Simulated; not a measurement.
WO₃ under strain: ¹⁷O NMR of the central transition

Cell: a structure deposited in the COD, relaxed with PBE at fixed cell and then changed (z stretched by 1 %, ions relaxed).

```
W O
1.0
     5.55800    0.00000    0.00000
     0.00000    5.55800    0.00000
     0.00000    0.00000    3.78245
W O
2 6
Direct
  0.50000 0.00000 0.97776
  0.00000 0.50000 0.02224
  0.50000 0.00000 0.49778
  0.00000 0.50000 0.50222
  0.25000 0.75000 0.00000
  0.75000 0.75000 0.00000
  0.75000 0.25000 0.00000
  0.25000 0.25000 0.00000
```

Sites (sets of like atoms) are named by element and the number of their first atom in this list.

Computed with an electronic-structure code: DFT, PBE, plane waves and PAW, scalar-relativistic, 420 eV cutoff, Γ-centred 6×6×8 k-points, Fermi–Dirac smearing 0.02 eV.

¹⁷O has I = 5/2 and Q = -25.58 mb (Pyykkö 2018); at 28.2 T its Larmor frequency is ν₀ = 162.8 MHz. Only the quadrupole interaction is simulated: positions count from each site's isotropic chemical shift, and J coupling is left out, as are shift anisotropy and dipolar coupling, which fast spinning averages.

**Question.** Give C_Q, η, the quadrupolar product P_Q = |C_Q|(1 + η²/3)^½, the second-order isotropic shift and the breadth of the pattern (fast magic-angle spinning) for each O site.

**Answer.** 

| site | first shell | C_Q (MHz) | η | P_Q (MHz) | δ_QIS (ppm) | breadth (kHz) |
| --- | --- | --- | --- | --- | --- | --- |
| O3 | 2 W at 1.82–1.97 Å, angle 180° | -1.24 | 0.00 | 1.24 | -0.348 | 0.121 |
| O5 | 2 W at 1.97 Å, angle 180° | -3.05 | 0.27 | 3.09 | -2.16 | 0.803 |

δ_QIS = −(ν_Q²/30ν₀²)[I(I+1) − 3/4](1 + η²/3) × 10⁶ ppm with ν_Q = 3|C_Q|/[2I(2I−1)]; it falls as 1/B₀² in ppm, and the breadth as 1/B₀ in kHz.

An axis of threefold or higher order runs through O3, so V_zz lies along it and η is zero. At O5 V_zz points along the line of its two bonds (within 6°).

Without spin–orbit coupling the gradients at and beside W can be off by some per cent, at some sites by more. With a gap of 0.5 eV on this mesh, the gradients can still move by some per cent as the k-mesh gets denser. At this changed cell the PBE pressure is -8 GPa. The database positions were far from equilibrium, so the relaxed structure may not be the compound's real one.

The relaxation (6 steps) took 27 s of wall time (27 s of CPU time) and 0.58 GiB at its peak, on 1 thread of Intel Xeon 6975P-C (Granite Rapids) (x86_64; 16 cores open to the job, memory cap 3.0 GiB, no GPU), a shared host with a load of 0.1 a core.
